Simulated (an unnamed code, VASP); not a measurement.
**P in VASP and in the unnamed code**

```xyz
2
Lattice="3.2541 0.0000 0.0000 -1.6270 2.8181 0.0000 0.0000 0.0000 28.0000" Properties=species:S:1:pos:R:3 pbc="T T T"
P     0.0000    1.8787   14.6226
P     1.6270    0.9394   13.3774
```

The cell was built by a generator and needn't be a form met in nature.

Alike in both runs: functional PBE; dispersion D3(BJ); k mesh 9 × 9 × 1; occupations gaussian, width 0.1 eV; no spin polarisation.

The unnamed code relaxed the structure, and its values are those at the end. VASP's run is a single point on that final structure, the one shown.

```csv
,VASP,unnamed code
version,VASP 6.6.1,unnamed code
potentials or method,"VASP PAW PBE potentials, release 64 (P)","scalar-relativistic, plane waves, PAW"
plane-wave cutoff (eV),520,420
valence electrons in the cell,10,10
```

```tsv
	VASP	unnamed code	unnamed code less VASP
gap on the k mesh at the Fermi level (eV)	2.00	1.99	-0.004
least direct gap on the mesh (eV)	2.27	2.23	-0.046
rms of the force components (eV/Å)	0.053	0.000	-0.0525
```

PBE gaps usually lie below the measured ones, often by a third to a half.

Time and hardware:

|  | VASP | unnamed code |
| --- | --- | --- |
| wall time | not given | 21 s |
| run on | 1 core | 1 thread |
| processor | Intel Xeon Platinum 8259CL (Skylake/Cascade Lake) | Arm Neoverse V1 |
| launch command | `mpirun -np 1 vasp_std > vasp.out` | `dft run input.yaml --threads 1 --pin off --max-ram 3072MiB --backend cpu --events-out ev --progress --plain --runs-dir out` |

Each run was timed once on a host shared with other jobs, which can slow it. The unnamed code's time covers its whole relaxation, of 8 steps. The unnamed code was a development build. These times show the scale of the cost.
